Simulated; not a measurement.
# SiB5: a bulk modulus from differences

It was reached by relaxing an invented guess, and it needn't be the stable form of this composition.

Level of theory: DFT PBE, scalar-relativistic, plane waves, PAW. Settings of the last relaxation (12-atom cell): 420 eV, 8×8×8 k points, Gaussian smearing of 0.10 eV, no spin polarisation.

```
Si B
1.0
     4.31972   -2.98708    0.00000
     4.31972    2.98708    0.00000
    -3.01067    0.00000    4.19059
Si B
2 10
Direct
  0.71358 0.71358 0.89684
  0.28642 0.28642 0.10316
  0.00097 0.00097 0.66460
  0.99903 0.99903 0.33540
  0.01437 0.33705 0.34272
  0.98563 0.66295 0.65728
  0.66295 0.98563 0.65728
  0.33705 0.01437 0.34272
  0.82774 0.30119 0.92361
  0.30119 0.82774 0.92361
  0.69881 0.17226 0.07639
  0.17226 0.69881 0.07639
```

The cell was set to several volumes, with shape and atoms relaxed at each where symmetry leaves them free. Pressure is positive in compression, and energies count from the lowest row. No row has a gap on its mesh.

```csv
row,V (Å³/atom),P (GPa),ΔE (meV/atom)
1,7.931,28.46,87.0
2,8.201,19.77,46.5
3,8.471,?,?
4,8.742,5.68,4.7
5,9.012,0.00,0.0
6,9.282,-4.94,4.3
7,9.553,-9.19,16.3
8,9.913,-13.97,42.5
```

Question: Find B = −V·ΔP/ΔV from rows 4 and 6 and from rows 1 and 2, and from the two its slope B′ and its value B0 at zero pressure.

Answer: Rows 4 and 6 give −(8.742 + 9.282)/2 × (-4.94 − (5.68))/(9.282 − 8.742) = 177.2 GPa at a mean pressure of 0.37 GPa. Rows 1 and 2 give −(7.931 + 8.201)/2 × (19.77 − (28.46))/(8.201 − 7.931) = 259.6 GPa at a mean pressure of 24.12 GPa. So B′ = (259.6 − 177.2)/(24.12 − (0.37)) = 3.47 and B0 = 177.2 − 3.47 × (0.37) = 175.9 GPa. A third-order Birch–Murnaghan fit to all the energies gives B0 = 175.8 GPa and B′ = 3.7.

Question: Estimate the pressure and energy of row 3.

Answer: From row 5, V0 = 9.012 × (1 + (0.00)/175.9) = 9.012 Å³/atom. Murnaghan's form P = (B0/B′)·[(V0/V)^B′ − 1] gives (175.9/3.47) × [(9.012/8.471)^3.47 − 1] = 12.15 GPa; the computed pressure is 12.23 GPa, so the estimate is off by -0.08 GPa. The work of compression from row 4, with the mean of the two pressures, gives ΔE = 4.7 + (12.15 + 5.68)/2 × (8.742 − 8.471)/160.2 × 1000 = 19.8 meV/atom (1 eV/Å³ = 160.2 GPa); the computed value is 19.6 meV/atom.

All volumes keep the k mesh of the relaxed cell. A later test with randomly moved atoms came back to the same energy, though modes that don't fit the test's cell weren't probed.

Wall-clock times with 12 atoms in the input, where recorded: PBE cell relaxation (2 runs), 86 s to 3.6 min each; PBE fixed-volume relaxation (7 runs), 3.4 to 6.6 min each. They ran on one thread of AMD EPYC 7R43 (Zen 3). Launch command: `dft run input.yaml --threads 1 --pin off --max-ram 2560MiB --backend cpu --events-out ev --progress --plain --runs-dir out`. Each time covers all that its run computed. The hosts were shared, and the program was a development build.
